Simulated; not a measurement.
SrCaTe2 as one 4-atom ordering (R-3m) on the rocksalt lattice, relaxed with r2SCAN. It is trigonal, R-3m (No. 166); conventional cell a = 4.626 Å, c = 22.677 Å, 35.02 Å³ an atom. Around Sr lie 6 Te at 3.33 Å; around Ca lie 6 Te at 3.22 Å; around Te lie 3 Ca at 3.22 Å and 3 Sr at 3.33 Å.

```
Sr Ca Te
1.0
     2.31296    1.33539    7.55898
    -2.31296    1.33539    7.55898
     0.00000   -2.67078    7.55898
Sr Ca Te
1 1 2
Cartesian
  2.3130 1.3354 7.5590
  0.0000 0.0000 11.3385
  0.0000 0.0000 5.5728
  0.0000 0.0000 17.1042
```

The questions ask for values computed with an electronic-structure code on this geometry. Simulation only: non-magnetic, and no claim that this is the phase found in nature.

Given (6×6×6 mesh): PBE gives an indirect gap of 1.64 eV, from Γ to F; the least direct gap is 2.53 eV at F.

(1) Estimate the gap with PBE+SOC on 6×6×6.

(2) How does the gap change from PBE to r2SCAN (6×6×6)?

(3) What does HSE06 give for the gap (4×4×4 mesh)?

(4) What does G0W0@PBE with 418 empty bands, a screening cutoff of 120 eV and a 4×4×4 mesh give?

(5) Roughly how does the cost of the HSE06 run (4×4×4) compare with r2SCAN's (6×6×6)?

(6) How do the levels compare, in gap and in cost?

Results:

(1) The PBE+SOC gap is indirect, 1.37 eV (Γ to F), below the direct gap of 2.31 eV at F. The gap differs by -0.27 eV from PBE's.

(2) The r2SCAN gap is indirect, 2.05 eV (Γ to F), below the direct gap of 2.96 eV at F. The gap differs by +0.41 eV from PBE's.

(3) HSE06 gives an indirect gap of 2.39 eV, from Γ to F; the least direct gap is 3.38 eV at F. The gap differs by +0.75 eV from PBE's.

(4) 2.86 eV (PBE's gap over the path plus the quasiparticle shift read on the mesh). The quasiparticle gap on this mesh is 2.86 eV (Γ to F), against 1.64 eV from PBE: +1.22 eV. Renormalisation factors Z lie between 0.76 and 0.80. The G0W0 figures hold for the stated bands, cutoff and mesh and aren't extrapolated.

(5) About 20 times as much (2.6 core-minutes against 8 core-seconds, on 2 threads of AMD EPYC 9R45 96-Core Processor (Zen 5) (shared host)).

(6) Taking G0W0@PBE (418 empty bands, 120 eV, 4×4×4), 2.86 eV, as the yardstick (a computed one, not at the basis limit), PBE0 comes nearest, +0.18 eV off, at about 21 times r2SCAN's cost; G0W0 itself took about 50 times r2SCAN's cost. The others: HSE06 -0.47, r2SCAN -0.81, PBE -1.22 eV. The yardstick's own error is a tenth of an eV or more. r2SCAN covers 54 % of the step from PBE to HSE06, while HSE06 needs about 20 times r2SCAN's cost (on a coarser mesh). For gaps to 0.1 eV, spin-orbit coupling (up to 0.27 eV here) has to be included. Among these functionals the gap stays indirect.

Only the levels marked +SOC include spin-orbit coupling.
